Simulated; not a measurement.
All numbers below come from DFT PBE, scalar-relativistic, plane waves, PAW. All cells share a 420 eV cutoff and Γ-centred k meshes spaced at most about 0.3 Å⁻¹ (about 0.25 or finer for metals, 2π included). Spin is collinear.

Each guess is relaxed in cell and atoms at zero pressure, on a coarse mesh first where it starts far from rest and then on a converged one. The steps can't lower the symmetry of the start, but it can rise. Energies are static (0 K, no zero-point motion).

Two unrelaxed guesses for ScTiTe3:

A.

```
CELL_PARAMETERS angstrom
4.79774 0.00000 0.00000
0.00000 4.79774 0.00000
0.00000 0.00000 4.79774
ATOMIC_POSITIONS crystal
Sc 0.00000 0.00000 0.00000
Ti 0.50000 0.50000 0.50000
Te 0.50000 0.50000 0.00000
Te 0.00000 0.50000 0.50000
Te 0.50000 0.00000 0.50000
```

B.

```
CELL_PARAMETERS angstrom
3.11231 1.79689 4.20363
-3.11231 1.79689 4.20363
0.00000 -3.59378 4.20363
ATOMIC_POSITIONS crystal
Sc 0.00000 0.00000 0.00000
Ti 0.50000 0.50000 0.50000
Te 0.00000 0.00000 0.50000
Te 0.50000 0.00000 0.00000
Te 0.00000 0.50000 0.00000
```

Question: Do they relax into the same structure? If not, which is lower?

Answer: No. A ends lower, by 160 meV/atom. A: Pm-3m at 22.1 Å³/atom → Pm-3m (cubic perovskite type) at 30.3 Å³/atom; B: R-3m at 28.2 Å³/atom → R-3m at 32.7 Å³/atom. Counting Te atoms around Sc and Ti (those within 1.25 times the shortest such distance or 1.15 times the sum of covalent radii; the shortest distance is added where it is long for a bond), the end of A has Sc 12 from 3.8 Å, Ti 6 and the end of B has Sc 6, Ti 6. End of A. Conventional cell: a = 5.333 Å. Around Sc lie 12 Te at 3.77 Å; Ti is surrounded by 6 Te at 2.67 Å; around Te lie 2 Ti at 2.67 Å, 4 Sc at 3.77 Å and 8 Te at 3.77 Å. End of B. Conventional cell: a = 6.862 Å, c = 12.031 Å. Around Sc lie 6 Te at 2.82 Å; Ti is surrounded by 6 Te at 3.43 Å; Te has 2 Sc at 2.82 Å, 2 Ti at 3.43 Å and 4 Te at 3.43 Å.

Ends held by symmetry can be saddle points. These runs have no spin–orbit coupling, which can matter for Te. The magnetic state reached may not be the lowest. Some types were kept out of the candidates beforehand, so the set may lack a known form.
